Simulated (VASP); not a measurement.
# Ge (Fd-3m) in VASP: further runs

One crystal, Ge, is run at these levels: PBEsol; tasks: relaxation of cell and atoms.

Program: VASP 6.6.1. These are calculated values, not measurements. Logs are shortened: lines on timing, memory, paths and dates and some standing lists are left out, and cuts for length are marked.

## (1) Starting point

It takes space group Fd-3m (No. 227, cubic). Conventional cell: a = 5.675 Å, b = 5.675 Å, c = 5.675 Å, α = 90.00°, β = 90.00°, γ = 90.00°. Ge (site symmetry -43m) is surrounded by 4 Ge at 2.46 Å.

The cell was built by a generator and needn't be a form met in nature.

## (2) Relaxation of cell and atoms, PBEsol

INCAR reads:

```
  PREC = Accurate
  ENCUT = 600
  EDIFF = 1E-7
  ISMEAR = 0
  SIGMA = 0.03
  LREAL = F
  LASPH = T
  NELM = 80
  ALGO = Normal
  ISIF = 3
  LWAVE = F
  LCHARG = F
  GGA = PS
  IBRION = 2
  NSW = 90
  EDIFFG = -0.005
  KPAR = 2
```

KPOINTS reads:

```
Automatic mesh
0
Gamma
  10 10 10
```

POSCAR reads:

```
Ge                                      
1.0
   -0.0000000000      2.8374519254      2.8374519254
    2.8374519254      0.0000000000      2.8374519254
    2.8374519254      2.8374519254     -0.0000000000
  Ge            
     2
Direct
     0.7500000000000000    0.7500000000000000    0.7500000000000000
     0.5000000000000000    0.5000000000000000    0.5000000000000000
```

Potentials or basis: VASP PAW PBE potentials, release 64 (Ge_d).

The run is started by

```sh
$ cat potpaw_PBE.64/Ge_d/POTCAR > POTCAR
$ mpirun -np 2 vasp_std > vasp.out
```

OUTCAR:

```text
PREC = Accurate
   ENCUT = 600
   EDIFF = 1E-7
   ISMEAR = 0
   LREAL = F
   LASPH = T
   NELM = 80
   ISIF = 3
   GGA = PS
   IBRION = 2
   NSW = 90
   EDIFFG = -0.005

 ion  position               nearest neighbor table
   1  0.750  0.750  0.750-   2 2.46   2 2.46   2 2.46   2 2.46
   2  0.500  0.500  0.500-   1 2.46   1 2.46   1 2.46   1 2.46

  LATTYP: Found a face centered cubic cell.
 ALAT       =     5.6749038508

  Lattice vectors:

 A1 = (   0.0000000000,   2.8374519254,   2.8374519254)
 A2 = (   2.8374519254,   0.0000000000,   2.8374519254)
 A3 = (   2.8374519254,   2.8374519254,   0.0000000000)

Analysis of symmetry for initial positions (statically):
=====================================================================
 Subroutine PRICEL returns:
 Original cell was already a primitive cell.

 Routine SETGRP: Setting up the symmetry group for a
 face centered cubic supercell.

 Subroutine GETGRP returns: Found 48 space group operations
 (whereof 24 operations were pure point group operations)
 out of a pool of 48 trial point group operations.

The static configuration has the point symmetry T_d .
 The point group associated with its full space group is O_h .

Analysis of symmetry for dynamics (positions and initial velocities):
=====================================================================
 Subroutine PRICEL returns:
 Original cell was already a primitive cell.

 Routine SETGRP: Setting up the symmetry group for a
 face centered cubic supercell.

 Subroutine GETGRP returns: Found 48 space group operations
 (whereof 24 operations were pure point group operations)
 out of a pool of 48 trial point group operations.

The dynamic configuration has the point symmetry T_d .
 The point group associated with its full space group is O_h .

 Subroutine INISYM returns: Found 48 space group operations
 (whereof 24 operations are pure point group operations),
 and found     1 'primitive' translations

----------------------------------------------------------------------------------------

                                     Primitive cell

  volume of cell :      45.6894

  direct lattice vectors                    reciprocal lattice vectors
     0.000000000  2.837451925  2.837451925    -0.176214439  0.176214439  0.176214439
     2.837451925  0.000000000  2.837451925     0.176214439 -0.176214439  0.176214439
     2.837451925  2.837451925  0.000000000     0.176214439  0.176214439 -0.176214439

  length of vectors
[... 95 lines left out ...]
   EMIN   =  10.00;   EMAX   =-10.00  energy-range for DOS
   EFERMI =   0.00;   METHOD = LEGACY
   ISMEAR =     0;   SIGMA  =   0.03  broadening in eV -4-tet -1-fermi 0-gaus
   EFERMI_NEDOS =   21; number of points for ismear=-14 and -15
   IALGO  =     38    algorithm
   IMIX   =      4    mixing-type and parameters
     AMIX     =   0.40;   BMIX     =  1.00
     AMIX_MAG =   1.60;   BMIX_MAG =  1.00
  volume/ion in A,a.u.               =      22.84       154.16
  Fermi-wavevector in a.u.,A,eV,Ry     =   1.390558  2.627773 26.308913  1.933651
  Thomas-Fermi vector in A             =   2.514481
   LORBIT       =      0    0 simple, 1 ext, 2 COOP (PROOUT), +10 PAW based schemes
   GGA     = PS    functional components
   LHFCALC =     F    Hartree Fock is set to
   AEXX    =    0.0000 exact exchange contribution
   IVDW    =     0    specifies the selected vdW correction
   LEPSILON=     F    determine dielectric tensor
   LRPA    =     F    only Hartree local field effects (RPA)
 conjugate gradient relaxation of ions
 non-spin polarized calculation
 Gauss-broadening in eV      SIGMA  =   0.03
  energy-cutoff  :      600.00
  volume of cell :       45.69
 maximum number of plane-waves:      1542
   NGX = 17   NGY = 17   NGZ = 17

--------------------------------------- Ionic step        1  -------------------------------------------

 number of electron      28.0000020 magnetization

 Free energy of the ion-electron system (eV)
  ---------------------------------------------------
  ext. energy  EPLUGINS =         0.00000000
  ---------------------------------------------------
  free energy    TOTEN  =        -9.87146582 eV

  energy without entropy =       -9.87141952  energy(sigma->0) =       -9.87144267

------------------------ aborting loop because EDIFF is reached ----------------------------------------

  FORCE on cell =-STRESS in cart. coord.  units (eV):
  Direction    XX          YY          ZZ          XY          YZ          ZX
  --------------------------------------------------------------------------------------
  -------------------------------------------------------------------------------------
  Total       -0.0118768     -0.0118768     -0.0118768      0.0000000      0.0000000      0.0000000
  in kB       -0.4164815     -0.4164815     -0.4164815      0.0000000      0.0000000      0.0000000
  external PRESSURE =      -0.4164815 kB  Pullay stress =       0.0000000 kB
[... 131 lines left out ...]
--------------------------------------- Ionic step        5  -------------------------------------------

 number of electron      28.0000019 magnetization

 Free energy of the ion-electron system (eV)
  ---------------------------------------------------
  ext. energy  EPLUGINS =         0.00000000
  ---------------------------------------------------
  free energy    TOTEN  =        -9.87146516 eV

  energy without entropy =       -9.87141887  energy(sigma->0) =       -9.87144202

 E-fermi :   4.7908     XC(G=0): -10.0888

 val. band max:        4.7817080239   @ k =   0.0000   0.0000   0.0000
 cond. band min:       4.8790340339   @ k =   0.5000   0.0000   0.0000
 fundamental gap:      0.0973260100
 Fermi energy:         4.7908422681

 k-point     1 :       0.0000    0.0000    0.0000
  band No.  band energies     occupation
      1     -19.9694      2.00000
      2     -19.9694      2.00000
      3     -19.9694      2.00000
      4     -19.9334      2.00000
      5     -19.9334      2.00000
      6     -19.7258      2.00000
[... 481 lines left out ...]
      5     -19.8514      2.00000
      6     -19.8283      2.00000
[... 10 lines left out ...]
     17      11.3878      0.00000
     18      11.9507      0.00000

 [... further k-points ...]

------------------------ aborting loop because EDIFF is reached ----------------------------------------

  FORCE on cell =-STRESS in cart. coord.  units (eV):
  Direction    XX          YY          ZZ          XY          YZ          ZX
  --------------------------------------------------------------------------------------
  -------------------------------------------------------------------------------------
  Total       -0.0061839     -0.0061839     -0.0061839      0.0000000      0.0000000      0.0000000
  in kB       -0.2170093     -0.2170093     -0.2170093      0.0000000      0.0000000      0.0000000
  external PRESSURE =      -0.2170093 kB  Pullay stress =       0.0000000 kB
[... 17 lines left out ...]
  FREE ENERGIE OF THE ION-ELECTRON SYSTEM (eV)
  ---------------------------------------------------
  free  energy   TOTEN  =        -9.8714651642 eV

  energy  without entropy=       -9.8714188708  energy(sigma->0) =       -9.87144202

 reached required accuracy - stopping structural energy minimisation
```

OSZICAR:

```text
N       E                     dE             d eps       ncg     rms          rms(c)
DAV:   1     0.174856376159E+03    0.17486E+03   -0.16844E+04  1754   0.463E+03
DAV:   2     0.128488760734E+02   -0.16201E+03   -0.15950E+03  1692   0.577E+02
[... 32 lines left out ...]
   4 F= -.98714662E+01 E0= -.98714431E+01  d E =-.399287E-06
       N       E                     dE             d eps       ncg     rms          rms(c)
DAV:   1    -0.987147317550E+01   -0.69521E-05   -0.11283E-04  2238   0.226E-01    0.167E-02
DAV:   2    -0.987146687736E+01    0.62981E-05   -0.85421E-06  2204   0.626E-02    0.836E-03
DAV:   3    -0.987146507061E+01    0.18068E-05   -0.32334E-06  2194   0.337E-02    0.204E-03
DAV:   4    -0.987146516419E+01   -0.93579E-07   -0.39931E-07  1652   0.135E-02
   5 F= -.98714652E+01 E0= -.98714420E+01  d E =0.651745E-06
```

CONTCAR:

```text
Ge
   1.00000000000000
     0.0000000000000000    2.8367480132220271    2.8367480132220271
     2.8367480132220271    0.0000000000000000    2.8367480132220271
     2.8367480132220271    2.8367480132220271    0.0000000000000000
  Ge
     2
Direct
     0.7500000000000000    0.7500000000000000    0.7500000000000000
     0.5000000000000000    0.5000000000000000    0.5000000000000000

  0.00000000E+00  0.00000000E+00  0.00000000E+00
  0.00000000E+00  0.00000000E+00  0.00000000E+00
```

It took 60 s on 2 MPI ranks of Intel Xeon Platinum 8488C (Sapphire Rapids), shared host; peak memory 0.19 GiB.

Results:

* Free energy: -9.8715 eV
* Relaxed volume: 22.83 Å³/atom
* Relaxed cell: a = 4.012 Å, b = 4.012 Å, c = 4.012 Å, α = 60.00°, β = 60.00°, γ = 60.00°
* Space group after relaxing (to 0.05 Å): Fd-3m (No. 227)
* Energy gained by relaxing: 0.0 meV/atom
* Ionic steps: 5
* Pressure after relaxing: 0.0 GPa
* Band gap on the k mesh: none (metal or under the smearing width)

Final structure:
```cif
data_structure
_symmetry_space_group_name_H-M 'P 1'
_symmetry_Int_Tables_number 1
_cell_length_a 4.0118
_cell_length_b 4.0118
_cell_length_c 4.0118
_cell_angle_alpha 60.000
_cell_angle_beta 60.000
_cell_angle_gamma 60.000
_cell_volume 45.66
loop_
_atom_site_label
_atom_site_type_symbol
_atom_site_fract_x
_atom_site_fract_y
_atom_site_fract_z
_atom_site_occupancy
Ge1 Ge 0.75000 0.75000 0.75000 1
Ge2 Ge 0.50000 0.50000 0.50000 1
```

Levels at points of the mesh, in eV from the Fermi level:
```
           k point  band 11  band 12  band 13  band 14  band 15  band 16  band 17  band 18
(0.00, 0.00, 0.00)   -12.74    -0.09    -0.01    -0.01    -0.01     2.52     2.52     2.52
(0.50, 0.00, 0.00)   -10.66    -7.60    -1.41    -1.41     0.09     3.70     3.70     6.95
(0.50, 0.50, 0.00)    -8.88    -8.88    -3.07    -3.07     0.67     0.67     9.41     9.41
```

Caveat: the PAW data sets were made with another functional, which shifts forces and pressure a little; this crystal is a semiconductor, whose small gap the functional closes, so the metal is an error of the method.

## (3) Relaxation of cell and atoms, PBEsol

This run uses another cell than the first one, of 23.30 Å³/atom, 1.020 times its volume.

INCAR reads:

```
PREC = Accurate ; ENCUT = 600
EDIFF = 1E-6 ; ISMEAR = 0
SIGMA = 0.03 ; LREAL = F
LASPH = T ; NELM = 80
ALGO = Normal ; ISIF = 3
LWAVE = F ; LCHARG = F
GGA = PS ; IBRION = 2
NSW = 90 ; EDIFFG = -0.01
```

KPOINTS reads:

```
regular mesh
0
Gamma
  10 10 10
```

POSCAR reads:

```
Ge
1.0
    0.0000000000      2.8562926600      2.8562926600
    2.8562926600      0.0000000000      2.8562926600
    2.8562926600      2.8562926600      0.0000000000
Ge
2
Direct
    0.7500000000      0.7500000000      0.7500000000
    0.5000000000      0.5000000000      0.5000000000
```

Potentials or basis: VASP PAW PBE potentials, release 64 (Ge_d).

The run is started by

```sh
$ cat potpaw_PBE.64/Ge_d/POTCAR > POTCAR
$ mpirun -np 1 vasp_std > vasp.out
```

OUTCAR:

```text
PREC = Accurate
   ENCUT = 600
   EDIFF = 1E-6
   ISMEAR = 0
   LREAL = F
   LASPH = T
   NELM = 80
   ISIF = 3
   GGA = PS
   IBRION = 2
   NSW = 90
   EDIFFG = -0.01

 ion  position               nearest neighbor table
   1  0.750  0.750  0.750-   2 2.47   2 2.47   2 2.47   2 2.47
   2  0.500  0.500  0.500-   1 2.47   1 2.47   1 2.47   1 2.47

  LATTYP: Found a face centered cubic cell.
 ALAT       =     5.7125853200

  Lattice vectors:

 A1 = (   0.0000000000,   2.8562926600,   2.8562926600)
 A2 = (   2.8562926600,   0.0000000000,   2.8562926600)
 A3 = (   2.8562926600,   2.8562926600,   0.0000000000)

Analysis of symmetry for initial positions (statically):
=====================================================================
 Subroutine PRICEL returns:
 Original cell was already a primitive cell.

[... 178 lines left out ...]
 cond. band min:       4.6212463284   @ k =   0.5000   0.0000   0.0000
 fundamental gap:      0.0359915027
 Fermi energy:         4.5894116127

 k-point     1 :       0.0000    0.0000    0.0000
  band No.  band energies     occupation
      1     -20.1393      2.00000
      2     -20.1393      2.00000
      3     -20.1393      2.00000
      4     -20.1049      2.00000
      5     -20.1049      2.00000
      6     -19.9080      2.00000
[... 674 lines left out ...]
--------------------------------------- Ionic step        6  -------------------------------------------

 number of electron      28.0000020 magnetization

 Free energy of the ion-electron system (eV)
  ---------------------------------------------------
  ext. energy  EPLUGINS =         0.00000000
  ---------------------------------------------------
  free energy    TOTEN  =        -9.87159861 eV

  energy without entropy =       -9.87155231  energy(sigma->0) =       -9.87157546

 E-fermi :   4.7836     XC(G=0): -10.0853

 val. band max:        4.7744918590   @ k =   0.0000   0.0000   0.0000
 cond. band min:       4.8695562298   @ k =   0.5000   0.0000   0.0000
 fundamental gap:      0.0950643708
 Fermi energy:         4.7836252493

 k-point     1 :       0.0000    0.0000    0.0000
  band No.  band energies     occupation
      1     -19.9757      2.00000
      2     -19.9757      2.00000
      3     -19.9757      2.00000
      4     -19.9399      2.00000
      5     -19.9399      2.00000
      6     -19.7326      2.00000
[... 524 lines left out ...]
  FREE ENERGIE OF THE ION-ELECTRON SYSTEM (eV)
  ---------------------------------------------------
  free  energy   TOTEN  =        -9.8715986064 eV

  energy  without entropy=       -9.8715523070  energy(sigma->0) =       -9.87157546

 reached required accuracy - stopping structural energy minimisation
```

CONTCAR:

```text
Ge
   1.00000000000000
     0.0000000000000000    2.8374519215870224    2.8374519215870224
     2.8374519215870224    0.0000000000000000    2.8374519215870224
     2.8374519215870224    2.8374519215870224   -0.0000000000000000
  Ge
     2
Direct
     0.7500000000000000    0.7500000000000000    0.7500000000000000
     0.5000000000000000    0.5000000000000000    0.5000000000000000

  0.00000000E+00  0.00000000E+00  0.00000000E+00
  0.00000000E+00  0.00000000E+00  0.00000000E+00
```

Run time: 1.8 min. Hardware: 1 thread of Intel Xeon Platinum 8488C (Sapphire Rapids), shared host; peak memory 0.2 GiB.

What came out:

- Free energy: -9.8716 eV
- Relaxed volume: 22.84 Å³/atom
- Relaxed cell: a = 4.013 Å, b = 4.013 Å, c = 4.013 Å, α = 60.00°, β = 60.00°, γ = 60.00°
- Space group after relaxing (to 0.05 Å): Fd-3m (No. 227)
- Energy gained by relaxing: 1.9 meV/atom
- Ionic steps: 6
- Pressure after relaxing: -0.1 GPa
- Band gap on the k mesh: none (metal or under the smearing width)

Step by step:
| step | energy change (eV) | largest force (eV/Å) | pressure (GPa) | volume (Å³) |
| --- | --- | --- | --- | --- |
| 1 | 0.0000 | 0.0000 | -1.32 | 46.61 |
| 2 | -0.0033 | 0.0000 | 0.25 | 45.32 |
| 3 | -0.0039 | 0.0000 | 0.12 | 45.63 |
| 4 | -0.0039 | 0.0000 | -0.18 | 45.71 |
| 5 | -0.0039 | 0.0000 | 0.08 | 45.67 |
| 6 | -0.0039 | 0.0000 | -0.05 | 45.69 |

Final structure:
```
CELL_PARAMETERS angstrom
0.00000 2.83745 2.83745
2.83745 0.00000 2.83745
2.83745 2.83745 0.00000
ATOMIC_POSITIONS crystal
Ge 0.75000 0.75000 0.75000
Ge 0.50000 0.50000 0.50000
```

Caveat: the PAW data sets were made with another functional, which shifts forces and pressure a little; this crystal is a semiconductor, whose small gap the functional closes, so the metal is an error of the method.

## (4) Relaxation of cell and atoms, PBEsol

INCAR reads:

```
PREC = Accurate ; ENCUT = 600
EDIFF = 1E-7 ; ISMEAR = 0
SIGMA = 0.03 ; LREAL = F
LASPH = T ; NELM = 80
ALGO = Normal ; ISIF = 3
LWAVE = F ; LCHARG = F
GGA = PS ; IBRION = 2
NSW = 90 ; EDIFFG = -0.005
```

KPOINTS is that of step 3.

POSCAR reads:

```
Ge                                      
1.0
    0.0000000000      2.8374519216      2.8374519216
    2.8374519216      0.0000000000      2.8374519216
    2.8374519216      2.8374519216     -0.0000000000
  Ge            
     2
Direct
     0.7500000000000000    0.7500000000000000    0.7500000000000000
     0.5000000000000000    0.5000000000000000    0.5000000000000000
```

The run is started by

```sh
$ cat potpaw_PBE.64/Ge_d/POTCAR > POTCAR
$ mpirun -np 1 vasp_std > vasp.out
```

Wall time 77 s (1 thread of Intel Xeon Platinum 8488C (Sapphire Rapids), shared host); peak memory 0.2 GiB.

Results (log left out):

```yaml
Free_energy: -9.8715 eV
Relaxed_volume: 22.83 Å³/atom
Relaxed_cell: a = 4.012 Å, b = 4.012 Å, c = 4.012 Å, α = 60.00°, β = 60.00°, γ = 60.00°
Space_group_after_relaxing_to_0.05_Å: Fd-3m (No. 227)
Energy_gained_by_relaxing: 0.0 meV/atom
Ionic_steps: 5
Pressure_after_relaxing: 0.0 GPa
Band_gap_on_the_k_mesh: none (metal or under the smearing width)
```

Final structure:
```
CELL_PARAMETERS angstrom
0.00000 2.83675 2.83675
2.83675 0.00000 2.83675
2.83675 2.83675 0.00000
ATOMIC_POSITIONS crystal
Ge 0.75000 0.75000 0.75000
Ge 0.50000 0.50000 0.50000
```

Levels at points of the mesh, in eV from the Fermi level:
| k point | band 12 | band 13 | band 14 | band 15 | band 16 | band 17 |
| --- | --- | --- | --- | --- | --- | --- |
| (0.00, 0.00, 0.00) | -0.09 | -0.01 | -0.01 | -0.01 | 2.52 | 2.52 |
| (0.50, 0.00, 0.00) | -7.60 | -1.41 | -1.41 | 0.09 | 3.70 | 3.70 |
| (0.50, 0.50, 0.00) | -8.88 | -3.07 | -3.07 | 0.67 | 0.67 | 9.41 |

Caveat: the PAW data sets were made with another functional, which shifts forces and pressure a little; this crystal is a semiconductor, whose small gap the functional closes, so the metal is an error of the method.
